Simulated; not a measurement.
**InGaN2: band edges up the ladder**

The task here is to estimate one member of a computed series from the others.

Method: DFT PBEsol, scalar-relativistic, plane waves, PAW.

That is the level of the relaxation; later steps name their own.

**The starting structure**

The structure is monoclinic, space group Cc (No. 9). Conventional cell: a = 6.703 Å, b = 11.611 Å, c = 5.445 Å, α = 90.00°, β = 90.00°, γ = 90.00°. Around In (site symmetry 1) lie 4 N at 2.04 to 2.05 Å. Around Ga (site symmetry 1) lie 4 N at 2.04 to 2.05 Å. Around N (site symmetry 1) lie 2 In at 2.04 to 2.05 Å and 2 Ga at 2.05 Å. N (site symmetry 1) has 3 In at 2.04 to 2.05 Å and 1 Ga at 2.05 Å as nearest neighbours. N (site symmetry 1) has 3 Ga at 2.04 to 2.05 Å and 1 In at 2.05 Å as nearest neighbours. N (site symmetry 1) has 2 Ga at 2.04 to 2.05 Å and 2 In at 2.05 Å as nearest neighbours.

Structure file:

```
In Ga N
1.0
     0.00000    0.00000   -5.44497
     3.35172    5.80535    0.00000
     3.35172   -5.80535    0.00000
In Ga N
4 4 8
Direct
  0.00000 0.16667 0.33333
  0.00000 0.16667 0.83333
  0.50000 0.33333 0.66667
  0.50000 0.83333 0.66667
  0.00000 0.66667 0.33333
  0.00000 0.66667 0.83333
  0.50000 0.33333 0.16667
  0.50000 0.83333 0.16667
  0.62500 0.16667 0.33333
  0.62500 0.16667 0.83333
  0.62500 0.66667 0.33333
  0.62500 0.66667 0.83333
  0.12500 0.33333 0.66667
  0.12500 0.33333 0.16667
  0.12500 0.83333 0.66667
  0.12500 0.83333 0.16667
```

Set-up of the first run:

(A quick probe on a coarse mesh, which set the mesh and smearing, is not shown.)

input.yaml

```yaml
crystal:
  lattice:
    - [0.0, 0.0, -5.44496518]
    - [3.35172072, 5.80535059, 0.0]
    - [3.35172072, -5.80535059, 0.0]
  atoms:
    - { symbol: In, position: [0.0, 0.16666667, 0.33333333] }
    - { symbol: In, position: [0.0, 0.16666667, 0.83333333] }
    - { symbol: Ga, position: [0.0, 0.66666667, 0.33333333] }
    - { symbol: Ga, position: [0.0, 0.66666667, 0.83333333] }
    - { symbol: In, position: [0.5, 0.33333333, 0.66666667] }
    - { symbol: Ga, position: [0.5, 0.33333333, 0.16666667] }
    - { symbol: In, position: [0.5, 0.83333333, 0.66666667] }
    - { symbol: Ga, position: [0.5, 0.83333333, 0.16666667] }
    - { symbol: "N", position: [0.625, 0.16666667, 0.33333333] }
    - { symbol: "N", position: [0.625, 0.16666667, 0.83333333] }
    - { symbol: "N", position: [0.625, 0.66666667, 0.33333333] }
    - { symbol: "N", position: [0.625, 0.66666667, 0.83333333] }
    - { symbol: "N", position: [0.125, 0.33333333, 0.66666667] }
    - { symbol: "N", position: [0.125, 0.33333333, 0.16666667] }
    - { symbol: "N", position: [0.125, 0.83333333, 0.66666667] }
    - { symbol: "N", position: [0.125, 0.83333333, 0.16666667] }
basis:
  ecutwfc: 420
kpoints:
  mp_grid: { grid: [4, 6, 6] }
hamiltonian:
  xc: pbesol
scf:
  occupations: { method: gaussian, width: 0.1 }
output:
  forces: true
  stress: true
  eigenvalues: true
relax:
  adjacent_minimum: "off"
  f_tol: 0.05
  max_steps: 80
  cell: { stress_tol: 0.5 }
```

The run is started by

```sh
$ dft run input.yaml --threads 4 --pin off --max-ram 10240MiB --backend cpu --events-out ev --progress --plain --runs-dir out
```

Steps of the session up to this table: Coarse relaxation; Full relaxation; Band edges over the whole zone; The run at PBEsol; Levels with PBEsol on the hybrid's mesh; Levels with HSE06; Levels with PBEsol, spin-orbit coupling; Levels with r2SCAN.

One table of the session follows, with a row left open; its other results are not shown here.

| level | gap (eV) | least direct gap (eV) |
| --- | --- | --- |
| PBEsol | 0.50 | 0.50 |
| PBEsol on the hybrid's mesh | 0.48 | 0.48 |
| HSE06 | 1.64 | 1.64 |
| PBEsol, spin-orbit coupling | 0.50 | 0.50 |
| r2SCAN | ? | ? |

Q: Estimate the row for r2SCAN from the others.

**Answer.** gap (eV): 0.87; least direct gap (eV): 0.87. In the column «gap (eV)» it lies between PBEsol, spin-orbit coupling (0.50) and HSE06 (1.64).

Gaps are by band count over the mesh and the named points; a gap of 0 means that the bands overlap or touch.

Time and hardware: 9 timed runs behind this (inputs of 16 atoms) needed 4.9 s to 6.3 min of wall time each (median 1.8 min), on 4 threads of Intel Xeon Platinum 8375C (Ice Lake). Of these: PBEsol single point, 6.3 s; PBEsol cell relaxation (2 runs), 2.1 to 3.8 min each. This isn't a like-for-like benchmark. The hosts were shared, so the times are rough. The program was a development build.
